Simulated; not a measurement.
5 guesses for Sm₃H₂ and where they end

Level of theory: DFT PBE, scalar-relativistic, plane waves, PAW, and for the lanthanide a 4f-in-core norm-conserving potential. Settings: cutoff 690 eV, Γ-centred meshes spaced at most about 0.3 Å⁻¹, and about 0.25 Å⁻¹ or finer for metals (2π included), Gaussian smearing. No spin polarisation in the final relaxations.

Each guess was relaxed in cell and atoms at zero pressure, within the symmetry of its start. All energies are static (0 K, no zero-point motion). Coordination counts H atoms around Sm (those within 1.25 times the shortest such distance or 1.15 times the sum of covalent radii, 1.27 where that leaves under three; a plus sign parts nearer from farther groups; the shortest distance is added where it exceeds 1.18 times the sum of covalent radii; a slash parts the counts of unlike sites).

```csv
guess,made from,start group,V start (Å³/atom),end group,V end (Å³/atom),coordination at the end,gap on mesh (eV),E over the lowest end (meV/atom)
1,Li3Ga2 type,R-3m,21.2,R-3m,26.5,Sm 1/2,0,384
2,random cell,P6/mmm,19.8,?,?,?,?,?
3,In3Ni2 type,P-3m1,17.9,P-3m1,21.7,Sm 2/6,0,228
4,Tl2F3 type,Pm-3m,19.7,Pm-3m,22.5,Sm 2,0,411
5,Co3Ge2 type,P-6m2,17.9,P-6m2,21.7,Sm 3,0,0
```

Guess 2 as it starts:

```
Sm H
1.0
     4.96811    0.00000    0.00000
    -2.48405    4.30251    0.00000
     0.00000    0.00000    4.64043
Sm H
3 2
Direct
  0.33333 0.66667 0.50000
  0.66667 0.33333 0.50000
  0.00000 0.00000 0.50000
  0.00000 0.00000 0.90058
  0.00000 0.00000 0.09942
```

Question: Predict the end of this guess and its energy over the lowest end.

Answer: It ends in space group P6/mmm (No. 191), with a = 5.971 Å, c = 4.887 Å, 30.2 Å³/atom and no gap. It lies 0.86 eV/atom over the lowest end, above guess 4 and so the highest of the set. Counting H atoms around Sm, this end has Sm 2+2/6+6 from 4.0 Å and the lowest (guess 5) has Sm 3. This end holds H–H pairs as short as in free H₂ molecules (shortest 0.73 Å); in the lowest (guess 5) the shortest H–H distance is 3.68 Å.

```cif
data_structure
_symmetry_space_group_name_H-M 'P6/mmm'
_symmetry_Int_Tables_number 191
_cell_length_a 5.9711
_cell_length_b 5.9711
_cell_length_c 4.8871
_cell_angle_alpha 90.000
_cell_angle_beta 90.000
_cell_angle_gamma 120.000
_cell_volume 150.90
loop_
_atom_site_label
_atom_site_type_symbol
_atom_site_symmetry_multiplicity
_atom_site_Wyckoff_symbol
_atom_site_fract_x
_atom_site_fract_y
_atom_site_fract_z
_atom_site_occupancy
Sm1 Sm 2 d 0.33333 0.66667 0.50000 1
Sm2 Sm 1 b 0.00000 0.00000 0.50000 1
H1 H 2 e 0.00000 0.00000 0.92500 1
```

Formation energies are uncorrected and refer to the elements' standard structures at the same level (H₂ as a molecule).

Question: Is the lowest end bound against the elements?

Answer: Yes: its formation energy is −0.08 eV/atom. It lies below the elements, which doesn't yet make it stable against other compounds or structures.

With hydrogen, zero-point motion can shift formation energies by some tens of meV/atom. Cells relaxed within their symmetry can be saddle points. A lower structure may well exist outside this small set. Some structure types and database cells were kept out of the candidates from the start, so a known form may be missing.

The lanthanide is trivalent by construction, without f bands, f moments or other valences. The reference runs of the other elements, and any phases without the lanthanide, used 420 eV, which shifts energies against them by under 10 meV/atom. The lanthanide's reference is the lowest of its hcp, dhcp and fcc cells.

Timing: 5 of the runs behind this (PBE cell relaxation; inputs of 5 atoms) took 33 s to 4 min of wall time each (median 2.5 min), on one thread of Arm Neoverse V1. Launch command: `dft run input.yaml --threads 1 --pin off --max-ram 2560MiB --backend cpu --events-out ev --progress --plain --runs-dir out`. The hosts were shared, and the program was a development build.
